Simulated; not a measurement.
All numbers below come from an electronic-structure code, DFT PBE, scalar-relativistic, plane waves, PAW. All cells share a 420 eV cutoff and Γ-centred k meshes spaced at most about 0.3 Å⁻¹ (2π included). No spin polarisation.

Temperature and zero-point effects are left out.

Two forms of Be₃ZnSe₄ were relaxed alike.

A.

Space group P-4m2 (No. 115). a = 3.747 Å, b = 3.747 Å, c = 10.716 Å, α = 90.00°, β = 90.00°, γ = 90.00°
```csv
atom,site,symmetry,x,y,z
Be,2f,2mm.,0.5000,0.5000,0.7374
Be,1d,-4m2,0.0000,0.0000,0.5000
Zn,1a,-4m2,0.0000,0.0000,0.0000
Se,2g,2mm.,0.0000,0.5000,0.8543
Se,2g,2mm.,0.5000,0.0000,0.6186
```

B.

Space group P-43m (No. 215). a = 5.319 Å, b = 5.319 Å, c = 5.319 Å, α = 90.00°, β = 90.00°, γ = 90.00°
| atom | site | symmetry | x | y | z |
| --- | --- | --- | --- | --- | --- |
| Be | 3c | -42.m | 0.5000 | 0.5000 | 0.0000 |
| Zn | 1a | -43m | 0.0000 | 0.0000 | 0.0000 |
| Se | 4e | .3m | 0.2629 | 0.7371 | 0.7371 |

Question: Which form is favoured at zero pressure, and by what margin per atom?

Answer: A is lower, by 5 meV/atom. A has Be and Zn ordered on zinc blende sites, space group P-4m2 (No. 115), 18.8 Å³/atom and a gap of 2.60 eV on its mesh; B has Be and Zn ordered on zinc blende sites, space group P-43m (No. 215), 18.8 Å³/atom and a gap of 2.75 eV. In A, Be on a site of symmetry 2mm has 4 Se at 2.25–2.27 Å; Zn is surrounded by 4 Se at 2.44 Å; Se on its first site has 2 Be at 2.25 Å and 2 Zn at 2.44 Å; 2 more sites not described. In B, Be is surrounded by 4 Se at 2.27 Å; around Zn lie 4 Se at 2.42 Å; Se has 3 Be at 2.27 Å and 1 Zn at 2.42 Å. Both come from invented guesses. The lowest form computed isn't among them: it has Be and Zn ordered on zinc blende sites, space group I-42m (No. 121), 18.8 Å³/atom and lies 6 meV/atom below the best shown.

Kohn–Sham gaps at this level usually fall short of measured ones. Cells relaxed within their symmetry can be saddle points. Some candidate types were left out of the draw beforehand, so a known form may be missing.
